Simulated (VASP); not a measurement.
Runs of VASP 6.6.1 on TiS. Symmetry: P-6m2, No. 187, hexagonal system. The conventional cell has a = 3.609 Å, b = 3.609 Å, c = 3.522 Å, α = 90.00°, β = 90.00°, γ = 120.00°. Around Ti (site symmetry -6m2) lie 6 S at 2.73 Å. S (site symmetry -6m2) has 6 Ti at 2.73 Å as nearest neighbours. The cell comes from a database or a generator and needn't be the stable form of this composition.

| level | spin | U | fixed moment (μB) | gap on the mesh (eV) | pressure (GPa) | moment (μB) |
| --- | --- | --- | --- | --- | --- | --- |
| r2SCAN | collinear, zero start | - | - | none | -22.8 | 0.00 |
| r2SCAN+U | collinear, ferromagnetic start | Ti d U = 8 eV | 1 | - | (a) | 1.00 |
| r2SCAN | collinear, ferromagnetic start | - | 4 | - | -0.6 | 4.00 |
| r2SCAN | collinear, random start | - | - | none | -22.8 | 0.00 |
| r2SCAN | off | - | - | none | -22.8 | - |

Alike in all rows: task single point; potentials or basis VASP PAW PBE potentials, release 64 (Ti_sv, S); cell as given; k mesh 6 × 6 × 5; cutoff (eV) 520; smearing gaussian 0.05 eV.

Q: Fill in the values left out.

A: (a) -7.0.

Caveats: so large a pressure means that the cell lies far from this level's equilibrium, or that cutoff or potentials fall short (some runs); the potentials were made for another functional, which shifts forces and pressure (some runs); the PAW data sets were made with another functional, which shifts forces and pressure a little (some runs); the total moment is fixed, so each spin has its own Fermi level (some runs); the moment is held away from its start (some runs).

A gap of «none» marks a metal or a gap under the smearing width.

Wall-clock times with 2 atoms in the input: r2SCAN single point (4 runs), 32 s to 2.5 min each; r2SCAN+U single point, 86 s. They ran on one MPI rank of Intel Xeon 6975P-C (Granite Rapids). Launch command: `mpirun -np 1 vasp_std > vasp.out`. The times give a sense of scale, and aren't a controlled comparison. The hosts were shared with other jobs.
